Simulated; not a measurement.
Theory: DFT PBE, scalar-relativistic, plane waves, PAW. Cutoff 420 eV, Γ-centred meshes of about 0.25 Å⁻¹ or finer for metals and 0.3 Å⁻¹ for insulators (2π included), Gaussian smearing. No spin polarisation.

These relaxed cells of Ti₄Mo all derive from the bcc lattice, more or less distorted, and differ in how Ti and Mo are arranged on its sites.

Cell 1.

```
Ti Mo
1.0
    -1.58552    1.58552    8.39608
     1.58552   -1.58552    8.39608
     1.58552    1.58552   -8.39608
Ti Mo
4 1
Cartesian
  0.0000 0.0000 3.3154
  0.0000 0.0000 9.8845
  0.0000 0.0000 6.9077
  0.0000 0.0000 13.4768
  0.0000 0.0000 0.0000
```

Cell 2.

```
Ti Mo
1.0
     0.00000    2.40020   11.35229
     1.54938    0.00000   11.35229
     1.54938    2.40020    0.00000
Ti Mo
4 1
Direct
  0.59194 0.59194 0.40806
  0.19870 0.19870 0.80130
  0.40806 0.40806 0.59194
  0.80130 0.80130 0.19870
  0.00000 0.00000 0.00000
```

Cell 3.

```
Ti Mo
1.0
    -3.62717    3.62717    1.60513
     3.62717   -3.62717    1.60513
     3.62717    3.62717   -1.60513
Ti Mo
4 1
Direct
  0.78046 0.59060 0.37106
  0.40940 0.78046 0.18986
  0.59060 0.21954 0.81014
  0.21954 0.40940 0.62894
  0.00000 0.00000 0.00000
```

Q: Which ordering is lowest in energy, and how far above it lie the others?

A: Cell 3 (I4/m) is lowest; cell 1 (I4/mmm) lies 51 meV/atom higher and cell 2 (Fmmm) lies 68 meV/atom higher. Cell 3, 16.9 Å³/atom, no gap on its mesh: Ti is surrounded by 2 Mo at 2.67 Å, 8 Ti at 2.85–3.02 Å, 2 Ti at 3.21 Å, 1 Mo at 3.37 Å and 1 Ti at 3.45 Å; Mo has 8 Ti at 2.67 Å, 2 Mo at 3.21 Å and 4 Ti at 3.37 Å. Cell 1, 16.9 Å³/atom, no gap on its mesh: Ti on its first site has 8 Ti at 2.85–2.89 Å, 4 Ti at 3.17 Å, 1 Mo at 3.32 Å and 1 Ti at 3.59 Å; Ti on its second site has 4 Mo at 2.69 Å, 5 Ti at 2.89–2.98 Å, 4 Ti at 3.17 Å and 1 Ti at 3.59 Å; Mo is surrounded by 8 Ti at 2.69 Å, 4 Mo at 3.17 Å and 2 Ti at 3.32 Å. Cell 2, 16.9 Å³/atom, no gap on its mesh: Ti on its first site is surrounded by 2 Mo at 2.60 Å, 6 Ti at 2.86–2.88 Å, 2 Ti at 3.10 Å, 2 Mo at 3.18 Å and 2 Ti at 3.41 Å; Ti on its second site is surrounded by 8 Ti at 2.80–2.88 Å, 2 Ti at 3.10 Å and 4 Ti at 3.34–3.41 Å; Mo is surrounded by 4 Ti at 2.60 Å, 4 Mo at 2.86 Å, 2 Mo at 3.10 Å and 4 Ti at 3.18 Å.

The k mesh leaves some 4 meV/atom of noise in the energy of each metallic cell. A magnetic state wasn't ruled out in cells without spin, among them I4/m. Trial moments fell under 0.15 μB along the way in I4/mmm and Fmmm; another start might hold them. With atoms moved at random, cell 3 came back. Cell 1 and cell 2 had no clear such test and can be saddle points. Other orderings may lie lower. Some types were kept out of the candidates beforehand, so the set may lack a known form.

Wall-clock times, where recorded: PBE single point (2 runs, 5 atoms), 23 to 25 s each on one thread; PBE cell relaxation (3 runs, 5 atoms), 50 s to 2.4 min each on one thread; PBE phonon run, 1.8 min on 3 threads. They ran on Intel Xeon 6975P-C (Granite Rapids). Launch command of the longest: `dft run input.yaml --threads 1 --pin off --max-ram 2560MiB --backend cpu --events-out ev --progress --plain --runs-dir out`. This isn't a like-for-like benchmark. The hosts were shared, and the program was a development build.
